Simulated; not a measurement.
Input

```yaml
crystal:
  lattice:
    - [0.0, 1.7588202533, 1.7588202533]
    - [1.7588202533, 0.0, 1.7588202533]
    - [1.7588202533, 1.7588202533, 0.0]
  atoms:
    - { symbol: Cu, position: [0.0, 0.0, 0.0] }
hamiltonian:
  xc: lda
  pseudopotentials:
    kind: paw
    paw:
      Cu: "pseudopotentials/Cu.paw"
basis:
  ecutwfc: 420
  fft_grid_basis: typed
kpoints:
  mp_grid: { grid: [22, 22, 22], shift: [0, 0, 0] }
magnetization:
  spin_polarized: false
scf:
  occupations: { method: fermi_dirac, width: 0.1 }
  lower_state_search: "off"
output:
  stress: true
```

Output

```
Warning: the record states the generating functional pbe (its physics header spells it `PBE`), which answers neither for hamiltonian.xc's functional nor for the lda family's — results may be inconsistent (PPs are generated against a specific XC)
Engine: dft, aarch64-unknown-linux-gnu
Pseudopotentials: kind: paw
Pseudopotential: Cu, paw, valence charge 19, recommended cutoff 420 eV (normal) 
Functional definition: SPW92
  exchange = slater_x
  correlation = pw_c
Crystal: 1 atoms, lattice volume = 10.882 Å³
Basis set: ecut = 420 eV, 181 PW (Γ)
Bands: 14, of which v1, the nominal top of the filled ones, is band 10 counted from 1 (9 counted from 0)
Symmetry: 48 space group operations
Space group: Fm-3m (ITA 225), of the structure as read, at distance tolerance 2.2e-5 Å
k-points: 328 of 10648
Non-local potential: Cu, projectors of the file, l = 0: 3, l = 1: 2, l = 2: 3, l = 3: 1
PAW form: soft (Blöchl's): semilocal exchange-correlation on the pseudo side does not see the compensation charge
PAW frozen core: Cu, regenerated for the run's functional, and the local potential with it (the file was generated under x = pbe(κ = 0.804, μ = 0.2195149727645171), c = pbe(β = 0.06672455060314922))
PAW one-centre angular grid: Cu, 590 points (default); XC on 64 Gauss nodes
Initial density: superposition of atomic densities (neutral atoms: chi_scale 0, normalization atom), corrected by the library's trained network
Initial wavefunctions: pseudopotential atomic-orbital guess
Functional: x = slater, c = lda
SCF iter   1: F=—  HF=-6555.733369 eV  |F-HF|=—  |Δ(HF+E_count)|=         —  Δρ=2.29e-2  dr2=2.50e-2  ethr=1.77e-3  ⟨swp⟩=5.2  Hψ=23173  notcnv=0
SCF iter   2: F=—  HF=-6555.726594 eV  |F-HF|=—  |Δ(HF+E_count)|=   6.77e-3  Δρ=2.05e-3  dr2=3.68e-4  ethr=1.31e-4  ⟨swp⟩=2.7  Hψ=10122  notcnv=0  defer=43
SCF iter   3: F=—  HF=-6555.726509 eV  |F-HF|=—  |Δ(HF+E_count)|=   8.53e-5  Δρ=1.44e-3  dr2=6.05e-5  ethr=1.94e-6  ⟨swp⟩=2.1  Hψ=6487  notcnv=0  defer=43
SCF iter   4: F=—  HF=-6555.726533 eV  |F-HF|=—  |Δ(HF+E_count)|=   2.44e-5  Δρ=2.63e-5  dr2=5.15e-8  ethr=3.19e-7  ⟨swp⟩=1.0  Hψ=4560  notcnv=0  defer=43
iter 5 did not close the SCF: its close was put off for the readings that it lacked (scf_convergence_deferred on its scf_iter line)
SCF iter   5: F=-6555.726533 eV  HF=-6555.726533 eV  |F-HF|=3.09e-11  |Δ(HF+E_count)|=   5.77e-8  Δρ=2.99e-6  dr2=1.58e-10  ethr=2.71e-10  ⟨swp⟩=2.0  Hψ=7638  notcnv=0  defer=43
SCF iter   6: F=-6555.726533 eV  HF=-6555.726533 eV  |F-HF|=9.09e-13  |Δ(HF+E_count)|=  4.46e-11  Δρ=4.00e-7  dr2=3.67e-12  ethr=1.00e-12  ⟨swp⟩=1.4  Hψ=12459  notcnv=0
SCF 1 converged in 6 iterations: F = -6555.726533 eV  dr2 = 3.67e-12
SCF converged after 6 iterations
Free energy (F): -6555.726533 eV
Harris-Foulkes:  -6555.726533 eV  (|F-HF|=9.09e-13)
Internal energy: -6555.717672 eV  (E = F + TS)
E sigma→0 (E₀):  -6555.722103 eV
Entropy (-TS):   -0.008861 eV (-8.861 meV/atom)
Fermi energy:    18.187043 eV
--- Per-component energies (eV) ---
  E_band       = -333.575907
  E_kinetic    = 301.598724
  E_local      = -3900.753915  (includes V_loc(G=0)·N_el)
  E_nonlocal   = 393.337979
  E_hartree    = 1719.552515
  E_xc         = -89.926026
  E_vxc        = -116.641279  (∫ρ·V_xc dr)
  E_paw        = -1592.285587  (= ΣΔE_a)
  E_vpaw       = -450.222655  (= ΣTr[D̂ρ^β])
  E_aug_tail   = 0.000269  (compensation charges beyond the density's cutoff)
  E_ewald      = -3387.691292
  E_core_change = 0.449660  (= ΣΔE_core)
  E_smearing   = -0.008861  (= −TS)
  E_closure    = -0.000000  (closes the sum)
  Σ components = -6555.726533   (vs F -6555.726533, Δ=0.00e0)
--- Stress (GPa, compression-positive) ---
        0.146417       0.000000       0.000000
        0.000000       0.146417      -0.000000
        0.000000      -0.000000       0.146417
  P = ⅓ Tr σ = 0.1464 GPa (1.464 kbar)
```

Command:

```sh
dft run input.yaml --threads 2 --pin off --max-ram 5120MiB --backend cpu --events-out ev --progress --plain --runs-dir out
```

On 2 threads of Arm Neoverse N1 (shared host) this took about 2.5 s of wall time and 4.7 s of CPU time, with 0.31 GiB at the peak.
